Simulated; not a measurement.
# 5 guesses for WBr2F2 and where they end

Method: DFT PBE, scalar-relativistic, plane waves, PAW. All cells share a 420 eV cutoff and Γ-centred k meshes spaced at most about 0.3 Å⁻¹ (about 0.25 or finer for metals, 2π included). Collinear spin in cells that started with moments and kept them past the coarse steps, no spin elsewhere.

Each guess was relaxed in cell and atoms at zero pressure, within the symmetry of its start. All energies are static (0 K, no zero-point motion). Coordination counts Br or F atoms around W (for each partner element, those within 1.25 times its shortest distance or 1.15 times the sum of covalent radii, where it is the nearest in units of that sum or under 1.3; a plus sign parts groups by distance over the sum of covalent radii).

| guess | made from | start group | V start (Å³/atom) | end group | V end (Å³/atom) | coordination at the end | gap on mesh (eV) | largest moment (μB) | E over the lowest end (meV/atom) |
| --- | --- | --- | --- | --- | --- | --- | --- | --- | --- |
| 1 | Gd2CCl2 type | P-3m1 | 20.2 | P-3m1 | 19.7 | W 12 | 0 | 1.1 | 0 |
| 2 | BaMg2Si2 type | I4/mmm | 25.8 | I4/mmm | 19.7 | W 2+8 | 0 | - | 8 |
| 3 | MgAl2C2 type | P-3m1 | 17.7 | P-3m1 | 19.1 | W 6 | 0 | 1.6 | 341 |
| 4 | Sr2ZnAs2 type | P-6m2 | 25.2 | ? | ? | ? | ? | ? | ? |
| 5 | EuFe2As2 type | Fmmm | 19.9 | I4/mmm | 15.3 | W 8 | 0 | 0.5 | 634 |

Guess 4 as it starts:

```
W Br F
1.0
     4.20712    0.00000    0.00000
    -2.10356    3.64348    0.00000
     0.00000    0.00000    8.22692
W Br F
1 2 2
Direct
  0.66667 0.33333 0.00000
  0.66667 0.33333 0.50000
  0.33333 0.66667 0.00000
  0.00000 0.00000 0.70553
  0.00000 0.00000 0.29447
```

**Question.** Fill in the missing row: what does this guess relax into, and where does it rank?

**Answer.** It ends in space group P-6m2 (No. 187), with a = 4.389 Å, c = 5.216 Å, 17.4 Å³/atom and no gap, with moments up to 1.3 μB. It lies 221 meV/atom over the lowest end, above guess 2 and below guess 3. Counting Br or F atoms around W, this end has W 5+6 and the lowest (guess 1) has W 12.

```
W Br F
1.0
     4.38943    0.00000    0.00000
    -2.19471    3.80136    0.00000
     0.00000    0.00000    5.21576
W Br F
1 2 2
Direct
  0.66667 0.33333 0.00000
  0.66667 0.33333 0.50000
  0.33333 0.66667 0.00000
  0.00000 0.00000 0.78258
  0.00000 0.00000 0.21742
```

Formation energies are uncorrected and refer to the elements' standard structures at the same level (F₂ as a molecule). The references include crystalline Br.

**Question.** Is the lowest end bound against the elements?

**Answer.** Yes: its formation energy is −0.47 eV/atom. Whether it is stable depends on the other phases of the system, which aren't compared here.

The k mesh leaves some 4 meV/atom of noise in the energy of each metallic cell. No dispersion correction is applied, so the spacing and binding between layers, chains or molecules are poorly described (P-3m1 at 19.7 Å³/atom, P-3m1 at 19.1 Å³/atom, I4/mmm at 15.3 Å³/atom), and this can change margins and order among such cells. Spin–orbit coupling, which can matter for W, is left out. The zero gap of I4/mmm at 19.7 Å³/atom may come from the functional, which often closes small gaps, or the cell may be a true semimetal. A magnetic state wasn't ruled out in cells without spin, among them I4/mmm at 19.7 Å³/atom. The reference form of Br is held partly by dispersion forces, which this level lacks. Another magnetic order may lie lower. Cells relaxed within their symmetry can be saddle points. A lower structure may well exist outside this small set. Some candidate types were left out of the draw beforehand, so a known form may be missing.

Timing: 5 of the runs behind this (PBE cell relaxation; inputs of 5 atoms) needed 77 s to 16 min of wall time each (median 4 min), on one thread of AMD EPYC 7R43 (Zen 3). Launch command: `dft run input.yaml --threads 1 --pin off --max-ram 2560MiB --backend cpu --events-out ev --progress --plain --runs-dir out`. The hosts were shared with other jobs. The program was a development build.
